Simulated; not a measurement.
Level of theory: DFT PBE, scalar-relativistic, plane waves, PAW. All cells share a 420 eV cutoff and Γ-centred k meshes spaced at most about 0.3 Å⁻¹ (about 0.25 or finer for metals, 2π included). No spin polarisation in the final relaxations.

These are static total energies at zero pressure. All come from trial cells, and lower structures may exist.

**Question.** Order these relaxed structures of NaTi₂O₂ by energy, lowest first, with the energy over the lowest of them.
A. Space group P4/mmm (No. 123), tetragonal, a = 3.546 Å, c = 5.821 Å. Na is surrounded by 8 Ti at 3.09 Å, 8 O at 3.41 Å and 4 Na at 3.55 Å; around Ti lie 4 O at 2.09 Å, 1 Ti at 2.20 Å and 4 Na at 3.09 Å; O is surrounded by 4 Ti at 2.09 Å, 4 O at 2.51 Å and 4 Na at 3.41 Å.
B. Space group P-3m1 (No. 164), trigonal, a = 2.992 Å, c = 7.898 Å. Na is surrounded by 6 O at 2.37 Å, 6 Na at 2.99 Å and 6 Ti at 3.26 Å; Ti is surrounded by 3 O at 2.07 Å, 9 Ti at 2.94–2.99 Å and 3 Na at 3.26 Å; around O lie 3 Ti at 2.07 Å and 3 Na at 2.37 Å.
C. Space group P4/mmm (No. 123), tetragonal, a = 3.502 Å, c = 5.799 Å. Na is surrounded by 8 O at 2.98 Å and 8 Ti at 3.39 Å; Ti has 4 O at 2.15 Å, 4 Ti at 2.48 Å and 4 Na at 3.39 Å; O has 4 Ti at 2.15 Å, 1 O at 2.49 Å and 4 Na at 2.98 Å.

**Answer.** B (0 meV/atom), C (379 meV/atom), A (719 meV/atom). Forms: B P-3m1; C P4/mmm; A P4/mmm. Counting O atoms around Na and Ti (those within 1.25 times the shortest such distance or 1.15 times the sum of covalent radii, 1.27 where that leaves under three; the shortest distance is added where it exceeds 1.18 times the sum of covalent radii): B has Na 6, Ti 3; C has Na 8 from 3.0 Å, Ti 4; A has Na 8 from 3.4 Å, Ti 4.

In P-3m1, P4/mmm at 14.2 Å³/atom, P4/mmm at 14.6 Å³/atom an odd number of electrons in the primitive cell allows no gap without spin; a larger cell or a magnetic state could open one. Cells relaxed within their symmetry can be saddle points. Some structure types and database cells were kept out of the candidates from the start, so a known form may be missing.

Cost: 3 of the runs behind this (PBE cell relaxation; inputs of 5 atoms) needed 28 to 50 s of wall time each, on one thread of Intel Xeon 6975P-C (Granite Rapids). Launch command: `dft run input.yaml --threads 1 --pin off --max-ram 2560MiB --backend cpu --events-out ev --progress --plain --runs-dir out`. The hosts were shared, so the times are rough. The program was a development build.
